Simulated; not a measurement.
AlP (wurtzite type), DFT, PBE, all-electron LAPW, scalar-relativistic, on 1 thread of Intel(R) Xeon(R) Platinum 8488C (Sapphire Rapids) (shared host).

Command: `dft run input.yaml --threads 1 --pin off --max-ram 3584MiB --backend cpu --events-out ev --progress --plain --runs-dir out`

```yaml
crystal:
  lattice:
    - [3.333053043, 0.0, 0.0]
    - [-1.6665265215, 2.8865086074, 0.0]
    - [0.0, 0.0, 5.7575978414]
  atoms:
    - { symbol: Al, position: [0.3333333333, 0.6666666667, 0.0075738845] }
    - { symbol: Al, position: [0.6666666667, 0.3333333333, 0.5075738845] }
    - { symbol: P, position: [0.3333333333, 0.6666666667, 0.3684261155] }
    - { symbol: P, position: [0.6666666667, 0.3333333333, 0.8684261155] }
kpoints:
  mp_grid: { grid: [11, 11, 6] }
scf:
  occupations: { method: fermi_dirac, width: 0.08 }
hamiltonian:
  xc: pbe
  pseudopotentials: { kind: all_electron, lapw: { basis_error: 0.0005 } }
output:
  forces: true
  stress: true
  eigenvalues: true
  populations: true
```

How large is the problem that the program sets up?

64 irreducible k-points, 761 plane waves at Γ, 29 bands.

About how long does it take, and how much memory?

42 s of wall time for 8 SCF iterations, with a peak of 0.51 GiB. Times on shared machines scatter by tens of per cent.
